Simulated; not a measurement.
Input, command and steps of a relaxation.

```yaml
crystal:
  lattice:
    - [-3.6169425778, -3.0903077357, 3.036102549]
    - [-3.6175552233, 3.0346687419, -3.0923541883]
    - [1.7247064755, -4.5871153715, -4.5895724049]
  atoms:
    - { symbol: Al, position: [0.6806769725, 0.6494412559, 0.6658763782] }
    - { symbol: Al, position: [0.181260524, 0.6799519963, 0.6734959988] }
    - { symbol: Al, position: [0.6505054353, 0.1491301609, 0.6576747834] }
    - { symbol: Al, position: [0.1512806658, 0.179720994, 0.666161884] }
    - { symbol: Al, position: [0.3007922684, 0.7991720616, 0.3076656931] }
    - { symbol: Al, position: [0.5317701505, 0.0303718941, 0.0238459518] }
    - { symbol: Ta, position: [0.8214393094, 0.8481223267, 0.3406243504] }
    - { symbol: Ta, position: [0.8572084425, 0.3563342032, 0.3494253213] }
    - { symbol: Ta, position: [0.3487961284, 0.3195095683, 0.3403276964] }
    - { symbol: Ta, position: [0.4830689905, 0.5097973332, 0.9919494022] }
    - { symbol: Ta, position: [0.97445306, 0.472496056, 0.9819705702] }
    - { symbol: Ta, position: [0.0110138911, 0.9808693269, 0.9916285032] }
  symmetry: { detect: false }
basis:
  ecutwfc: 420
kpoints:
  mp_grid: { grid: [4, 4, 3] }
hamiltonian:
  xc: pbe
scf:
  occupations: { method: gaussian, width: 0.1 }
  lower_state_search: "off"
output:
  forces: true
  stress: true
  eigenvalues: true
relax:
  adjacent_minimum: "off"
  f_tol: 0.04
  max_steps: 25
  cell: { stress_tol: 0.3 }
```

```bash
dft run input.yaml --threads 4 --pin off --max-ram 9216MiB --backend cpu --events-out ev --progress --plain --runs-dir out
```

The calculation used DFT PBE, scalar-relativistic, plane waves, PAW.

Of 5 frames 4 are shown, positions in Å and forces in eV/Å; the SCF threshold varies from step to step. Steps run on the plane waves of an earlier cell, with a Pulay correction in the pressure. The basis is chosen afresh for the last frame, the zero of the energies, and at times for earlier ones too; energy and pressure step there, also at an unchanged geometry. The mark taken_back stands on steps that the optimiser undid.

```xyz
12
Lattice="-3.6169 -3.0903 3.0361 -3.6176 3.0347 -3.0924 1.7247 -4.5871 -4.5896" Properties=species:S:1:pos:R:3:forces:R:3 pbc="T T T" step=1 free_energy_over_end_meV_per_atom=1.16 pressure_GPa=-0.09
Al   -3.6629   -3.1871   -2.9978   -0.0033   -0.0235    0.0230
Al   -1.9538   -1.5861   -4.6434    0.0010   -0.0378   -0.0356
Al   -1.7580   -4.5745   -1.5046    0.0010    0.0201    0.0244
Al   -0.0484   -2.9779   -3.1539    0.0035    0.0245   -0.0234
Al   -3.4484    0.0844   -2.9701    0.0534    0.0337    0.0356
Al   -1.9921   -1.6605    1.4111   -0.0369   -0.0345   -0.0344
Ta   -5.4518   -1.5272   -1.6920    0.0563    0.1699   -0.0203
Ta   -3.7869   -3.1705   -0.1031    0.0649   -0.0889   -0.0556
Ta   -1.8305   -1.6694   -1.4910    0.0299   -0.0294    0.1649
Ta   -1.8806   -4.4960   -4.6625   -0.0424    0.0597   -0.1429
Ta   -3.5402   -6.0819   -3.0094   -0.0671    0.0496    0.0233
Ta   -1.8779   -1.6061   -7.5509   -0.0602   -0.1435    0.0412
12
Lattice="-3.6314 -3.0793 3.0226 -3.6314 3.0257 -3.0760 1.7344 -4.5844 -4.5797" Properties=species:S:1:pos:R:3:forces:R:3 pbc="T T T" step=2 free_energy_over_end_meV_per_atom=1.38 pressure_GPa=0.45 taken_back
Al   -3.6780   -3.1880   -2.9856   -0.0092    0.0151   -0.0180
Al   -1.9660   -1.6001   -4.6386   -0.0311    0.0438    0.0329
Al   -1.7564   -4.5624   -1.4991    0.0288   -0.0222   -0.0165
Al   -0.0448   -2.9690   -3.1467    0.0074   -0.0197    0.0173
Al   -3.4227    0.0904   -2.9515    0.1020   -0.0509   -0.0615
Al   -2.0353   -1.6652    1.3949   -0.1252    0.0500    0.0578
Ta   -5.4463   -1.4798   -1.6930   -0.1381   -0.2904   -0.0339
Ta   -3.8031   -3.1899   -0.1160   -0.1098    0.1875    0.0645
Ta   -1.8260   -1.6841   -1.4421   -0.0622   -0.0020   -0.2682
Ta   -1.8988   -4.4671   -4.6882    0.0893   -0.0905    0.1968
Ta   -3.5481   -6.0582   -3.0042    0.1049   -0.0354    0.0657
Ta   -1.9073   -1.6485   -7.5117    0.1433    0.2146   -0.0368
12
Lattice="-3.6319 -3.0775 3.0176 -3.6322 3.0169 -3.0785 1.7257 -4.5950 -4.5962" Properties=species:S:1:pos:R:3:forces:R:3 pbc="T T T" step=3 free_energy_over_end_meV_per_atom=0.18 pressure_GPa=-0.11
Al   -3.6830   -3.1933   -3.0076   -0.0014   -0.0305    0.0283
Al   -1.9683   -1.6020   -4.6425    0.0328   -0.0228   -0.0202
Al   -1.7669   -4.5753   -1.5197   -0.0320    0.0153    0.0161
Al   -0.0519   -2.9856   -3.1558    0.0009    0.0288   -0.0298
Al   -3.4393    0.0776   -2.9611    0.0150    0.0154    0.0160
Al   -2.0236   -1.6611    1.3950   -0.0074   -0.0161   -0.0165
Ta   -5.4710   -1.5179   -1.7080    0.0371    0.0714   -0.0063
Ta   -3.8125   -3.1742   -0.1197    0.0689   -0.0520   -0.0379
Ta   -1.8372   -1.6852   -1.4790    0.0264   -0.0067    0.0704
Ta   -1.8979   -4.4940   -4.6854   -0.0300    0.0198   -0.0604
Ta   -3.5536   -6.0815   -3.0251   -0.0723    0.0376    0.0264
Ta   -1.8967   -1.6458   -7.5334   -0.0381   -0.0601    0.0138
12
Lattice="-3.6397 -3.0739 3.0121 -3.6398 3.0115 -3.0746 1.7272 -4.5917 -4.5925" Properties=species:S:1:pos:R:3:forces:R:3 pbc="T T T" step=5 free_energy_over_end_meV_per_atom=0.00 pressure_GPa=0.01
Al   -3.6925   -3.1973   -3.0013   -0.0004    0.0182   -0.0180
Al   -1.9682   -1.6044   -4.6390   -0.0177    0.0003   -0.0007
Al   -1.7780   -4.5708   -1.5198    0.0189   -0.0033   -0.0021
Al   -0.0534   -2.9786   -3.1583   -0.0005   -0.0176    0.0185
Al   -3.4350    0.0767   -2.9576   -0.0149   -0.0034   -0.0031
Al   -2.0382   -1.6609    1.3908    0.0164    0.0049    0.0047
Ta   -5.4772   -1.5105   -1.7113   -0.0030    0.0000   -0.0058
Ta   -3.8173   -3.1736   -0.1234   -0.0153   -0.0228   -0.0108
Ta   -1.8361   -1.6874   -1.4706   -0.0104   -0.0127   -0.0034
Ta   -1.9099   -4.4888   -4.6893    0.0084    0.0202    0.0116
Ta   -3.5687   -6.0750   -3.0229    0.0161    0.0075   -0.0033
Ta   -1.9088   -1.6543   -7.5231    0.0024    0.0086    0.0127
```

Time: 41 s on 4 threads of Arm Neoverse V1 (shared host), peak memory 0.73 GiB.

The k mesh is coarse. Spin–orbit coupling is left out, which can shift energies with elements as heavy as these.